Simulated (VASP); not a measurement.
The system is GaF.

```
Ga F
1.0
     0.00000    2.57696    2.57696
     2.57696    0.00000    2.57696
     2.57696    2.57696    0.00000
Ga F
1 1
Direct
  0.25000 0.25000 0.25000
  0.00000 0.00000 0.00000
```

The cell was built by a generator and needn't be a form met in nature.

- Program: VASP 6.6.1
- Task: relaxation of cell and atoms
- Functional: PBE
- Potentials or basis: VASP PAW PBE potentials, release 64 (Ga_d, F)
- Cutoff: 600 eV
- k mesh: 9 × 9 × 9
- Occupations: fermi-dirac, width 0.05 eV
- Spin: no spin polarisation

At the start: pressure 14.4 GPa; volume 17.11 Å³/atom.

**Question.** How do energy, volume and symmetry change on relaxing?

**Answer.** Over 6 steps the energy falls by 205.4 meV/atom and the volume is 22.79 Å³/atom (+33.2 %); space group F-43m (No. 216, to 0.05 Å).

Step by step:
| step | energy change (eV) | largest force (eV/Å) | pressure (GPa) | volume (Å³) |
| --- | --- | --- | --- | --- |
| 1 | 0.0000 | 0.0000 | 14.45 | 34.23 |
| 2 | -0.3871 | 0.0000 | 2.47 | 42.45 |
| 3 | -0.4026 | 0.0000 | -1.19 | 47.74 |
| 4 | -0.4108 | 0.0000 | -0.09 | 45.84 |
| 5 | -0.4109 | 0.0000 | 0.10 | 45.58 |
| 6 | -0.4109 | 0.0000 | 0.06 | 45.58 |

Final structure:
```
CELL_PARAMETERS angstrom
0.00000 2.83526 2.83526
2.83526 0.00000 2.83526
2.83526 2.83526 0.00000
ATOMIC_POSITIONS crystal
Ga 0.25000 0.25000 0.25000
F 0.00000 0.00000 0.00000
```

Caveat: the volume moved by over 15 % at a fixed basis, so the end points are rough.

The PBE cell relaxation behind this (2 atoms in its input) took 47 s (wall time) on one MPI rank of Intel Xeon 6975P-C (Granite Rapids). The command was `mpirun -np 1 vasp_std > vasp.out`. The host was shared with other jobs, which can slow a run.
